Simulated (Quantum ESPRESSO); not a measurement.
# Al2Cl (Fm-3m) in Quantum ESPRESSO: phonons with LDA

Aim: the phonons of Al2Cl with LDA.

All numbers are computed with Quantum ESPRESSO 7.5; they aren't measurements. Logs are shortened: lines on timing, memory, paths and dates and some standing lists are left out, and cuts for length are marked.

### 1 The cell of the first run

It takes space group Fm-3m (No. 225, cubic). Conventional cell: a = 5.845 Å, b = 5.845 Å, c = 5.845 Å, α = 90.00°, β = 90.00°, γ = 90.00°. Around Al (site symmetry -43m) lie 4 Cl at 2.53 Å. Cl (site symmetry m-3m) has 8 Al at 2.53 Å as nearest neighbours.

The cell was built by a generator and needn't be a form met in nature.

### 2 Phonons, LDA (volume scaled by 0.96)

Input file pw.in:

```
&CONTROL
  calculation = 'scf'
  prefix = 'pwscf'
  outdir = './tmp'
  pseudo_dir = './pseudo'
  tprnfor = .true.
  tstress = .true.
  disk_io = 'low'
/
&SYSTEM
  ibrav = 0
  celldm(1) = 8
  nat = 3
  ntyp = 2
  ecutwfc = 56
  nbnd = 12
  occupations = 'smearing'
  smearing = 'fd'
  degauss = 0.00367493
/
&ELECTRONS
  conv_thr = 6d-10
  electron_maxstep = 120
  mixing_beta = 0.5
/
ATOMIC_SPECIES
Al    26.9815 Al.upf
Cl    35.4500 Cl.upf
CELL_PARAMETERS alat
  0.0000000000000   0.6903596450499   0.6903596450499
  0.6903596450499   0.0000000000000   0.6903596450499
  0.6903596450499   0.6903596450499   0.0000000000000
ATOMIC_POSITIONS crystal
Al     0.2500000000    0.2500000000    0.2500000000
Al     0.7500000000    0.7500000000    0.7500000000
Cl     0.0000000000    0.0000000000    0.0000000000
K_POINTS automatic
4 4 4 1 1 1
```

Input file scf2.in:

```
&CONTROL
  calculation = 'scf'
  prefix = 'pwscf'
  outdir = './tmp'
  pseudo_dir = './pseudo'
  tprnfor = .true.
  tstress = .true.
  disk_io = 'low'
/
&SYSTEM
  ibrav = 0
  celldm(1) = 8
  nat = 3
  ntyp = 2
  ecutwfc = 56
  nbnd = 12
  occupations = 'smearing'
  smearing = 'fd'
  degauss = 0.00367493
/
&ELECTRONS
  conv_thr = 1d-13
  electron_maxstep = 120
  mixing_beta = 0.5
  startingpot = 'file'
  startingwfc = 'file'
/
ATOMIC_SPECIES
Al    26.9815 Al.upf
Cl    35.4500 Cl.upf
CELL_PARAMETERS alat
  0.0000000000000   0.6903596450499   0.6903596450499
  0.6903596450499   0.0000000000000   0.6903596450499
  0.6903596450499   0.6903596450499   0.0000000000000
ATOMIC_POSITIONS crystal
Al     0.2500000000    0.2500000000    0.2500000000
Al     0.7500000000    0.7500000000    0.7500000000
Cl     0.0000000000    0.0000000000    0.0000000000
K_POINTS automatic
4 4 4 1 1 1
```

Input file ph.in:

```
phonons of Al2Cl
&INPUTPH
  prefix = 'pwscf'
  outdir = './tmp'
  tr2_ph = 1d-18
  fildyn = 'dyn'
  niter_ph = 90
  alpha_mix(1) = 0.4
/
0.0000000000 0.0000000000 0.0000000000
```

Input file dynmat.in:

```
&INPUT
  fildyn = 'dyn'
  asr = 'crystal'
  filout = 'dynmat.disp'
  fileig = 'dynmat.eig'
/
```

Potentials or basis: PseudoDojo 0.4.1 SR LDA stringent.

On the command line:

```bash
> OMP_NUM_THREADS=1 pw.x -in pw.in > pw.out
> OMP_NUM_THREADS=1 pw.x -in scf2.in > scf2.out
> OMP_NUM_THREADS=1 ph.x -in ph.in > ph.out
> OMP_NUM_THREADS=1 dynmat.x -in dynmat.in > dynmat.out
```

pw.out:

```text
This program is part of the open-source Quantum ESPRESSO suite
     for quantum simulation of materials; please cite
[... 9 lines left out ...]
     --------------------
     sticks:   dense  smooth     PW     G-vecs:    dense   smooth      PW
     Sum         955     955    283                19195    19195    3119

     Using Slab Decomposition

     bravais-lattice index     =            0
     lattice parameter (alat)  =       8.0000  a.u.
     unit-cell volume          =     336.9195 (a.u.)^3
     number of atoms/cell      =            3
     number of atomic types    =            2
     number of electrons       =        13.00
     number of Kohn-Sham states=           12
     kinetic-energy cutoff     =      56.0000  Ry
     charge density cutoff     =     224.0000  Ry
     scf convergence threshold =      6.0E-10
     mixing beta               =       0.5000
     number of iterations used =            8  plain     mixing
     Exchange-correlation= SLA  PW   NOGX NOGC
                           (   1   4   0   0   0   0   0)

     celldm(1)=   8.000000  celldm(2)=   0.000000  celldm(3)=   0.000000
     celldm(4)=   0.000000  celldm(5)=   0.000000  celldm(6)=   0.000000

     crystal axes: (cart. coord. in units of alat)
               a(1) = (   0.000000   0.690360   0.690360 )
               a(2) = (   0.690360   0.000000   0.690360 )
               a(3) = (   0.690360   0.690360   0.000000 )

     reciprocal axes: (cart. coord. in units 2 pi/alat)
               b(1) = ( -0.724260  0.724260  0.724260 )
               b(2) = (  0.724260 -0.724260  0.724260 )
               b(3) = (  0.724260  0.724260 -0.724260 )

     PseudoPot. # 1 for Al read from file:
     Al.upf
     Pseudo is Norm-conserving + core correction, Zval =  3.0
     Generated using ONCVPSP code by D. R. Hamann
     Using radial grid of 1854 points,  6 beta functions with:
                l(1) =   0
                l(2) =   0
                l(3) =   1
                l(4) =   1
                l(5) =   2
                l(6) =   2

     PseudoPot. # 2 for Cl read from file:
     Cl.upf
     Pseudo is Norm-conserving + core correction, Zval =  7.0
     Generated using ONCVPSP code by D. R. Hamann
     Using radial grid of 1016 points,  6 beta functions with:
                l(1) =   0
                l(2) =   0
                l(3) =   1
                l(4) =   1
                l(5) =   2
                l(6) =   2

     atomic species   valence    mass     pseudopotential
     Al                3.00    26.98150     Al( 1.00)
     Cl                7.00    35.45000     Cl( 1.00)

     48 Sym. Ops., with inversion, found

   Cartesian axes

     site n.     atom                  positions (alat units)
         1        Al     tau(   1) = (   0.3451798   0.3451798   0.3451798  )
         2        Al     tau(   2) = (   1.0355395   1.0355395   1.0355395  )
         3        Cl     tau(   3) = (   0.0000000   0.0000000   0.0000000  )

     number of k points=    10  Fermi-Dirac smearing, width (Ry)=  0.0037
                       cart. coord. in units 2pi/alat
        k(    1) = (   0.0905325   0.0905325   0.0905325), wk =   0.0625000
        k(    2) = (   0.2715976   0.2715976  -0.0905325), wk =   0.1875000
        k(    3) = (  -0.2715976  -0.2715976   0.4526626), wk =   0.1875000
        k(    4) = (  -0.0905325  -0.0905325   0.2715976), wk =   0.1875000
        k(    5) = (   0.4526626   0.0905325   0.0905325), wk =   0.1875000
        k(    6) = (  -0.0905325  -0.4526626   0.6337277), wk =   0.3750000
        k(    7) = (   0.0905325  -0.2715976   0.4526626), wk =   0.3750000
        k(    8) = (  -0.6337277   0.0905325   0.0905325), wk =   0.1875000
        k(    9) = (   0.2715976   0.2715976   0.2715976), wk =   0.0625000
        k(   10) = (  -0.2715976  -0.2715976   0.8147927), wk =   0.1875000

     Dense  grid:    19195 G-vectors     FFT dimensions: (  40,  40,  40)

     Initial potential from superposition of free atoms

     starting charge      12.9956, renormalised to      13.0000
     Starting wfcs are   12 randomized atomic wfcs

     Self-consistent Calculation

     iteration #  1     ecut=    56.00 Ry     beta= 0.50
     Davidson diagonalization with overlap
     ethr =  1.00E-02,  avg # of iterations =  5.4

     Threshold (ethr) on eigenvalues was too large:
     Diagonalizing with lowered threshold

     Davidson diagonalization with overlap
     c_bands:  1 eigenvalues not converged
     ethr =  2.60E-05,  avg # of iterations = 10.2

     total energy              =     -42.05873447 Ry
     estimated scf accuracy    <       0.00317401 Ry

     iteration #  2     ecut=    56.00 Ry     beta= 0.50
     Davidson diagonalization with overlap
     ethr =  2.44E-05,  avg # of iterations =  1.1

     total energy              =     -42.05869920 Ry
     estimated scf accuracy    <       0.00060217 Ry

     iteration #  3     ecut=    56.00 Ry     beta= 0.50
     Davidson diagonalization with overlap
     ethr =  4.63E-06,  avg # of iterations =  3.9

     total energy              =     -42.05873971 Ry
     estimated scf accuracy    <       0.00002742 Ry

     iteration #  4     ecut=    56.00 Ry     beta= 0.50
     Davidson diagonalization with overlap
     ethr =  2.11E-07,  avg # of iterations =  2.5

     total energy              =     -42.05874476 Ry
     estimated scf accuracy    <       0.00000308 Ry

     iteration #  5     ecut=    56.00 Ry     beta= 0.50
     Davidson diagonalization with overlap
     ethr =  2.37E-08,  avg # of iterations =  1.9

     total energy              =     -42.05874514 Ry
     estimated scf accuracy    <       0.00000002 Ry

     iteration #  6     ecut=    56.00 Ry     beta= 0.50
     Davidson diagonalization with overlap
     ethr =  1.66E-10,  avg # of iterations =  4.8

     total energy              =     -42.05874520 Ry
     estimated scf accuracy    <          4.8E-09 Ry

     iteration #  7     ecut=    56.00 Ry     beta= 0.50
     Davidson diagonalization with overlap
     ethr =  3.68E-11,  avg # of iterations =  2.0

     End of self-consistent calculation

          k = 0.0905 0.0905 0.0905 (  2382 PWs)   bands (ev):

   -10.5475   0.6729   1.4948   1.4948   3.5854   7.8128   8.4531   8.4531
    11.9431  11.9431  12.1526  13.9645

          k = 0.2716 0.2716-0.0905 (  2390 PWs)   bands (ev):

   -10.3127  -0.7083   0.8083   1.3411   5.0339   7.5364   8.5970   9.1114
    10.6959  12.5269  13.4850  15.7913

          k =-0.2716-0.2716 0.4527 (  2388 PWs)   bands (ev):

   -10.1632  -1.3304   0.7305   1.0770   5.0298   8.1644   8.7708   9.0403
    11.9509  13.0853  13.4633  14.7529

          k =-0.0905-0.0905 0.2716 (  2384 PWs)   bands (ev):

   -10.4135  -0.1919   1.2039   1.2051   4.7356   7.0890   8.8457   9.0199
    10.2848  12.7637  13.4543  14.9969

          k = 0.4527 0.0905 0.0905 (  2387 PWs)   bands (ev):

   -10.2145  -0.8661   0.6592   0.8472   5.7892   6.4266   8.4366  10.0068
    10.6107  14.1328  15.2356  15.9678

          k =-0.0905-0.4527 0.6337 (  2381 PWs)   bands (ev):

   -10.0637  -0.9248  -0.2547   0.5872   6.4198   7.4850   8.0085   9.7789
    11.3955  12.7316  15.0044  16.6755

          k = 0.0905-0.2716 0.4527 (  2391 PWs)   bands (ev):

   -10.1678  -0.9982   0.2596   0.9783   5.9072   7.4995   7.9831   9.8062
    10.9618  12.9321  14.5435  15.5069

          k =-0.6337 0.0905 0.0905 (  2385 PWs)   bands (ev):

   -10.0664  -1.2021   0.2828   0.6216   5.6538   6.2011   9.0693  11.1605
    11.1611  14.0585  14.7388  16.0278

          k = 0.2716 0.2716 0.2716 (  2400 PWs)   bands (ev):

   -10.2494  -1.1880   1.2351   1.2351   4.4612   8.5283   8.7372   8.7372
    12.0948  12.3754  12.3754  15.4640

          k =-0.2716-0.2716 0.8148 (  2373 PWs)   bands (ev):

   -10.1052  -0.9988  -0.1908   0.9618   5.9483   7.8217   8.3939   9.9916
    10.9185  11.7260  15.1689  15.8110

     the Fermi energy is     8.4439 ev

!    total energy              =     -42.05874520 Ry
     estimated scf accuracy    <          1.4E-10 Ry
     smearing contrib. (-TS)   =      -0.00145810 Ry
     internal energy E=F+TS    =     -42.05728711 Ry

     The total energy is F=E-TS. E is the sum of the following terms:
     one-electron contribution =       0.78753306 Ry
     hartree contribution      =       6.35574527 Ry
     xc contribution           =     -13.51594297 Ry
     ewald contribution        =     -35.68462246 Ry

     convergence has been achieved in   7 iterations

     Forces acting on atoms (cartesian axes, Ry/au):

     atom    1 type  1   force =     0.00000000   -0.00000000   -0.00000000
     atom    2 type  1   force =    -0.00000000    0.00000000    0.00000000
     atom    3 type  2   force =     0.00000000   -0.00000000    0.00000000

     Total force =     0.000000     Total SCF correction =     0.000000

     Computing stress (Cartesian axis) and pressure

          total   stress  (Ry/bohr**3)                   (kbar)     P=      183.92
   0.00125027   0.00000000   0.00000000          183.92        0.00        0.00
   0.00000000   0.00125027   0.00000000            0.00      183.92        0.00
   0.00000000   0.00000000   0.00125027            0.00        0.00      183.92

=------------------------------------------------------------------------------=
   JOB DONE.
=------------------------------------------------------------------------------=
```

It took 84 s on 1 thread of Arm Neoverse V2, shared host; peak memory 0.07 GiB.

Results:

- Free energy: -572.2384 eV
- Pressure after relaxing: 18.4 GPa
- Band gap on the k mesh: none (metal or under the smearing width)
- Highest phonon frequency at Γ: 189 cm⁻¹
- Most unstable mode: 114i cm⁻¹

Phonon frequencies in cm⁻¹ (negative: imaginary):
| q point | frequencies |
| --- | --- |
| (0.000, 0.000, 0.000) | -114 -114 -114 0 0 0 189 189 189 |

Optical modes at Γ, degenerate ones joined:
```
cm⁻¹  components  symmetry  active in
114i           3       T1u         IR
 189           3       T2g      Raman
```

Caveat: the k mesh is coarse (spacing up to 0.47 Å⁻¹), so the values aren't converged; the mesh is thin for the phonons of a metal; some modes are imaginary; the cell is more than 3 GPa from zero pressure, which shifts response properties; an odd number of electrons without spin polarisation forces a metal; a magnetic or distorted state may lie lower.
